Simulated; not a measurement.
The calculation used an electronic-structure code, DFT PBE, scalar-relativistic, plane waves, PAW. Settings: cutoff 420 eV, Γ-centred meshes spaced at most about 0.3 Å⁻¹ (2π included), Gaussian smearing. No spin polarisation.

Each guess is relaxed in cell and atoms at zero pressure, on a coarse mesh first where it starts far from rest and then on a converged one. The steps can't lower the symmetry of the start, but it can rise. Energies are static (0 K, no zero-point motion).

Two unrelaxed guesses for Al₂In₃N₅:

A.

```
CELL_PARAMETERS angstrom
-1.77877 1.77877 12.57784
1.77877 -1.77877 12.57784
1.77877 1.77877 -12.57784
ATOMIC_POSITIONS crystal
Al 0.60000 0.60000 0.00000
Al 0.40000 0.40000 0.00000
In 0.00000 0.00000 0.00000
In 0.20000 0.20000 0.00000
In 0.80000 0.80000 0.00000
N 0.90000 0.90000 0.00000
N 0.50000 0.50000 0.00000
N 0.10000 0.10000 0.00000
N 0.70000 0.70000 0.00000
N 0.30000 0.30000 0.00000
```

B.

```
CELL_PARAMETERS angstrom
1.77877 1.02698 14.52364
-1.77877 1.02698 14.52364
0.00000 -2.05395 14.52364
ATOMIC_POSITIONS crystal
Al 0.80000 0.80000 0.80000
Al 0.20000 0.20000 0.20000
In 0.40000 0.40000 0.40000
In 0.60000 0.60000 0.60000
In 0.00000 0.00000 0.00000
N 0.10000 0.10000 0.10000
N 0.50000 0.50000 0.50000
N 0.90000 0.90000 0.90000
N 0.30000 0.30000 0.30000
N 0.70000 0.70000 0.70000
```

Question: Which guess leads to the lower structure, and by how much?

Answer: B ends lower, by 80 meV/atom. A: I4/mmm at 15.9 Å³/atom → I4/mmm at 11.4 Å³/atom; B: R-3m at 15.9 Å³/atom → R-3m at 11.2 Å³/atom. Counting N atoms around Al and In (those within 1.25 times the shortest such distance or 1.15 times the sum of covalent radii, 1.27 where that leaves under three; a plus sign parts nearer from farther groups; a slash parts the counts of unlike sites), the end of A has Al 6, In 5+1/6 and the end of B has Al 6, In 6. End of A. Conventional cell: a = 3.192 Å, c = 22.446 Å. Around Al lie 6 N at 2.12–2.26 Å; around In on a site of symmetry 4/mmm lie 6 N at 2.20–2.26 Å; N on a site of symmetry 4mm has 2 In at 2.20–2.21 Å and 4 Al at 2.26 Å; 3 more sites not described. End of B. Conventional cell: a = 3.148 Å, c = 39.065 Å. Around Al lie 6 N at 2.12–2.16 Å; around In on a site of symmetry 3m lie 6 N at 2.29–2.33 Å; N on a site of symmetry 3m is surrounded by 3 Al at 2.12 Å and 3 In at 2.33 Å; 3 more sites not described.

Ends held by symmetry can be saddle points.
